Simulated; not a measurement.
The calculation used an electronic-structure code, DFT PBE, scalar-relativistic, plane waves, PAW. All cells share a 420 eV cutoff and Γ-centred k meshes spaced at most about 0.3 Å⁻¹ (about 0.25 or finer for metals, 2π included). No spin polarisation.

All energies are static (0 K, no zero-point motion).

Compare these two cells of ScSi₂O₃, each relaxed at this level.

A.

Space group P-62m (No. 189). a = 5.757 Å, b = 5.757 Å, c = 2.801 Å, α = 90.00°, β = 90.00°, γ = 120.00°
```tsv
atom	site	symmetry	x	y	z
Sc	1b	-62m	0.0000	0.0000	0.5000
Si	2d	-6..	0.3333	0.6667	0.5000
O	3g	m2m	0.3529	0.0000	0.5000
```

B.

Space group P6_3/mmc (No. 194). a = 5.113 Å, b = 5.113 Å, c = 6.746 Å, α = 90.00°, β = 90.00°, γ = 120.00°
```tsv
atom	site	symmetry	x	y	z
Sc	2a	-3m.	0.0000	0.0000	0.0000
Si	4f	3m.	0.6667	0.3333	0.0765
O	6h	mm2	0.1745	0.3491	0.7500
```

Question: Which form is favoured at zero pressure, and by what margin per atom?

Answer: B is lower, by 245 meV/atom. A has space group P-62m (No. 189), 13.4 Å³/atom and no gap on its mesh; B has space group P6_3/mmc (No. 194), 12.7 Å³/atom and no gap. Counting O atoms around Sc and Si (those within 1.25 times the shortest such distance or 1.15 times the sum of covalent radii), A has Sc 3, Si 3 and B has Sc 6, Si 3. B holds Si–Si pairs (shortest 2.34 Å); in A the shortest Si–Si distance is 2.80 Å, near bonding range too. The denser one is the lower, and pressure would at first widen the difference. Both come from invented guesses. The lowest form computed isn't among them: it has space group R-3m (No. 166), 13.2 Å³/atom and lies 194 meV/atom below the best shown.

In P-62m an odd number of electrons in the primitive cell allows no gap without spin; a larger cell or a magnetic state could open one. A magnetic state wasn't ruled out in cells without spin, among them P-62m. Cells relaxed within their symmetry can be saddle points. Some candidate types were left out of the draw beforehand, so a known form may be missing.
